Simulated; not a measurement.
# Si₂Ni single point

The input, for the program (plane waves, PAW):

```yaml
crystal:
  lattice:
    - [0.002348, 3.313586, -0.006362]
    - [5.279699, -1.653072, -0.005912]
    - [0.874229, 0.00913, -4.452135]
  atoms:
    - { symbol: Ni, position: [0.241635, 0.464954, 0.644256] }
    - { symbol: Ni, position: [0.78311, 0.527358, 0.345096] }
    - { symbol: Si, position: [0.401643, 0.831737, 0.298435] }
    - { symbol: Si, position: [0.570274, 0.154769, 0.708059] }
    - { symbol: Si, position: [0.142233, 0.306694, 0.16845] }
    - { symbol: Si, position: [0.86216, 0.709838, 0.814519] }
kpoints:
  mp_grid: { grid: [6, 4, 4], shift: [0.0, 0.0, 0.0] }
magnetization:
  spin_polarized: false
scf:
  occupations: { method: fermi_dirac }
  lower_state_search: "off"
  max_iter: 200
hamiltonian:
  pseudopotentials: { kind: paw }
  xc: r2scan
basis:
  ecutwfc: 500
  fft_grid_basis: typed
output:
  forces: true
  stress: true
  eigenvalues: true
  bader: true
  populations: true
  elf: true
  write_potential: true
  volumetric_format: npy
  dos:
    e_range: [-12, 8]
    de: 0.05
    projected: { site_lists: { Ni: [Ni], Si: [Si] } }
checkpoint:
  read: saved_state
```

The run starts from an earlier solution of this cell. 

Output (shortened):

```
Pseudopotentials: kind: paw
Pseudopotential: Ni, paw, valence charge 18, recommended cutoff 500 eV (meta_gga), Ni.paw
Pseudopotential: Si, paw, valence charge 4, recommended cutoff 500 eV (meta_gga), Si.paw
Functional definition: r2SCAN
  exchange = r2scan_x(k0 = k0, k1 = k1, a1 = a1)
  correlation = r2scan_c
Crystal: 6 atoms, lattice volume = 77.880 Å³
Basis set: ecut = 500 eV, 1967 PW (Γ), exchange–correlation on 100×180×144 points (64 copies of the dense FFT grid, shifted against one another)
Bands: 32, of which v1, the nominal top of the filled ones, is band 26 counted from 1 (25 counted from 0)
Symmetry: 1 space group operations
Space group: P1 (ITA 1), of the structure as read, at distance tolerance 4.3e-5 Å
k-points: 52 of 96 (time reversal used)
Initial density: read from a saved state, or passed on in memory by an earlier SCF of this step, an earlier step, the calling program or the single point that the run made first
Functional: x = r2scan, c = r2scan; τ floored in thin density (d = 2e-4 eV/Å³)
SCF iter   1: F=-14245.2720 eV  Δρ=3.31e-3  dr2=7.91e-3  dr2_τ=2.59e-3
SCF iter   2: F=-14245.2731 eV  Δρ=3.72e-3  dr2=6.01e-3  dr2_τ=7.73e-5
SCF iter   3: F=-14245.2779 eV  Δρ=1.24e-3  dr2=8.33e-4  dr2_τ=4.93e-5
SCF iter   4: F=-14245.2783 eV  Δρ=3.63e-4  dr2=6.37e-5  dr2_τ=1.42e-6
SCF iter   5: F=-14245.2780 eV  Δρ=8.84e-4  dr2=4.28e-4  dr2_τ=1.64e-6
SCF iter   6: F=-14245.2784 eV  Δρ=1.37e-4  dr2=1.03e-5  dr2_τ=5.90e-7
SCF iter   7: F=-14245.2784 eV  Δρ=5.19e-5  dr2=1.59e-6  dr2_τ=1.19e-8
SCF iter   8: F=-14245.2784 eV  Δρ=1.22e-5  dr2=8.72e-8  dr2_τ=2.77e-9
Free energy (F): -14245.2784 eV
Harris-Foulkes:  -14245.2784 eV  (|F-HF|=2.25e-8)
Internal energy: -14245.1937 eV  (E = F + TS)
E sigma→0 (E₀):  -14245.2360 eV
Entropy (-TS):   -0.0847 eV (-14.113 meV/atom)
Fermi energy:    12.9540 eV
--- Forces (eV/Å), atoms counted from 1 ---
  atom   1  Ni    -0.9945     0.2567    -4.2862
  atom   2  Ni     0.9925    -1.6541     3.7664
  atom   3  Si     2.1329     0.5509     0.6584
  atom   4  Si    -1.6677     0.2030    -0.3790
  atom   5  Si    -0.8155     0.7067     0.8265
  atom   6  Si     0.3524    -0.0632    -0.5862
--- Stress (GPa, compression-positive) ---
        1.8483      -0.7178      -1.6412
       -0.7178      25.0264      -0.4609
       -1.6412      -0.4609       7.8966
  P = ⅓ Tr σ = 11.5904 GPa (115.904 kbar)
--- Bader charges: 6 sites ---
  site symbol  charge [e]  shift [e]
     0     Ni     -0.7880     0.0064
     1     Ni     -0.8732     0.0006
     2     Si      0.3751     0.0020
     3     Si      0.3359     0.0034
     4     Si      0.5367     0.0019
     5     Si      0.4134     0.0036
```

Origin: a cell with some sites substituted, so it need not be a known compound. Caveats: no spin polarisation, so a magnetic state may lie lower; the k mesh is coarse if the cell is a metal; atoms or cell far from equilibrium.

The run behind this (6 atoms in its input) took 48 s on 2 threads (processor not recorded). The program was a development build.
